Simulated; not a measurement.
The system is GaAs.

```
Ga As
1.0
     5.45633    0.00000    0.00000
     0.00000    2.45426    2.07716
     0.00000   -2.45426    2.07716
Ga As
1 1
Direct
  0.00000 0.13801 0.13801
  0.00000 0.69430 0.69430
```

The cell was built by a generator and needn't be a form met in nature.

```yaml
Program: an electronic-structure code
Task: relaxation of cell and atoms
Functional: PBE
Dispersion: D3(BJ)
Potentials_or_basis: built-in PAW
Cutoff: "420 eV (not typed: the program's choice for these potentials)"
k_mesh: 5 × 8 × 8
Occupations: fermi-dirac, width 0.05 eV
Spin: no spin polarisation
```

At the start: volume 27.82 Å³/atom.

Task: Where does the relaxation end?

Result: It ends after 27 steps and the volume is 19.16 Å³/atom (-31.1 %); space group P4/mmm (No. 123, to 0.05 Å).

The path:
```csv
step,energy change (eV),largest force (eV/Å),volume (Å³)
1,0.0000,12.3630,55.63
2,-2.2937,2.0367,59.46
3,-2.9343,0.8381,61.96
4,-3.2456,0.2847,63.38
5,-3.3944,0.0679,63.42
6,-3.4385,0.0125,60.55
7,-3.4803,0.0146,57.14
8,-3.5269,0.0358,53.70
9,-3.5866,0.0492,50.20
10,-3.6758,0.0563,46.86
11,-3.8013,0.0558,43.62
12,-3.9199,0.0561,40.47
13,-4.0111,0.0331,37.40
14,-4.1263,0.1191,36.86
15,-4.1357,0.1439,37.43
16,-4.1398,0.1171,37.34
17,-4.1419,0.0006,37.08
18,-4.1420,0.0000,37.08
19,-4.1420,0.0000,37.07
20,-4.2189,0.0000,37.07
21,-4.2424,0.0001,37.89
22,-4.2450,0.0002,38.38
23,-4.2452,0.0000,38.39
24,-4.2455,0.0001,38.36
25,-4.2456,0.0003,38.31
26,-4.2457,0.0000,38.31
27,-4.2460,0.0000,38.31
```

Final structure:
```xyz
2
Lattice="2.5553 0.0000 0.0000 0.0000 2.7383 2.7378 0.0000 -2.7383 2.7378" Properties=species:S:1:pos:R:3 pbc="T T T"
Ga    0.0000    0.0000    0.9098
As    0.0000    0.0000    3.6476
```

Caveat: the volume moved by over 15 %; the plane-wave basis is chosen anew once the cell has moved, so the energies of steps on either side of that aren't comparable.

A run of the PBE+D3(BJ) cell relaxation behind this (2 atoms in its input) took 3.1 min of wall time on 2 threads of Intel Xeon at 2.7 GHz, with a peak memory of 0.45 GiB. Launch command: `dft run input.yaml --threads 2 --pin off --max-ram 5632MiB --backend cpu --events-out ev --progress --plain --runs-dir out`. The host was shared, so the time is rough. The program was a development build.
